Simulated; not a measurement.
LaSe: pressure and formation energy as volume per atom varies

All results are calculated. Plane-wave density functional theory, PAW datasets, Gaussian smearing 0.05 eV: one cell in which all forces lie under 0.002 eV/angstrom; stress (xx yy zz yz xz xy) and pressure positive in compression; site moments are of spin alone; formation energy from the elements run alike, uncorrected.

Cell of the first row (space group Pm-3m, No. 221):
```
LaSe
1.0
      3.5858     0.0000     0.0000
      0.0000     3.5858     0.0000
      0.0000     0.0000     3.5858
La Se
1 1
Direct
  0.00000 0.00000 0.00000
  0.50000 0.50000 0.50000
```

Settings of every row: paw set soft_2; functional PBEsol; spin treatment none; moment partition spheres; spin axis none; wave cutoff 420 eV; k mesh 8x8x8; SCF start atoms; lower state search light; symmetry use detected.

Atom first moment, atom hubbard u: 0 on all atoms.

Limits: the cell comes from a prototype or a list of computed structures and needn't be the stable phase.

| row | volume per atom (Å³) | pressure (GPa) | formation energy (eV per atom) | energy above relaxed cell (meV per atom) |
| --- | --- | --- | --- | --- |
| 1 | 23.053 | 4.694 | -1.8094 | 17.68 |
| 2 | 23.35 | ? | ? | ? |
| 3 | 23.774 | 1.861 | -1.824 | 3.1 |
| 4 | 23.837 | 1.634 | -1.8246 | 2.41 |
| 5 | 24.323 | -0.013 | -1.8271 | 0 |
| 6 | 24.81 | -1.492 | -1.8247 | 2.33 |
| 7 | 25.296 | -2.822 | -1.8181 | 8.91 |

Question: what pressure and formation energy should row 2 give?

Worked fit of pressure. Take u = (V_r/V)^(2/3) − 1 with V_r = 24.08 Å³ an atom, which is twice the finite (Eulerian) strain; such expansions in the strain, on which the Birch-Murnaghan equation of state is built, carry the rest volume and the bulk modulus. The shown rows have u = 0.02948, 0.00856, 0.00678, -0.00667, -0.01971, -0.03231. Least squares give pressure = 0.7891 + 122.284 × u + 336.04 × u² + 314 × u³ GPa; a parabola predicts inner rows, each left out in turn, worse (root mean square 0.0031 against 0.0019 GPa). The rows lie off it by 0.000, 0.000, 0.000, -0.001, 0.001, 0.000. The pressure vanishes at u = -0.0066, or V = 24.32 Å³ an atom, and there the bulk modulus at fixed shape and fractions is B = −V dP/dV = (2/3)(1 + u) dP/du = 78.1 GPa. The withheld row has u = 0.02074, so the fit gives 0.7891 + 122.284 × (0.02074) + 336.04 × (0.02074)² + 314 × (0.02074)³ = 3.473 GPa.

The calculation gave 3.469 GPa. The fit lies 0.004 GPa (0.053 % of the column's range) above it; its largest miss of a shown row is 0.001 GPa.

Worked fit of formation energy. Take u = (V_r/V)^(2/3) − 1 with V_r = 24.08 Å³ an atom, which is twice the finite (Eulerian) strain; such expansions in the strain, on which the Birch-Murnaghan equation of state is built, carry the rest volume and the bulk modulus. The shown rows have u = 0.02948, 0.00856, 0.00678, -0.00667, -0.01971, -0.03231. Least squares give formation energy = −1.82648 + 0.179 × u + 13.583 × u² eV per atom; a straight line predicts inner rows, each left out in turn, worse (root mean square 0.005 against 5.6e-05 eV per atom). All shown rows lie on it to the printed digit. The withheld row has u = 0.02074, so the fit gives −1.82648 + 0.179 × (0.02074) + 13.583 × (0.02074)² = -1.8169 eV per atom.

The calculation gave -1.817 eV per atom. The fit lies 0.0001 eV per atom (0.56 % of the column's range) above it, one unit of the last digit.

The other values of row 2: energy above relaxed cell 10.1 meV per atom.

Timing: 7 timed runs behind this (PBEsol single point; inputs of 2 atoms) took 1.3 to 1.4 s of wall time each (median 1.3 s), on 4 threads (processor not recorded). The program was a development build.
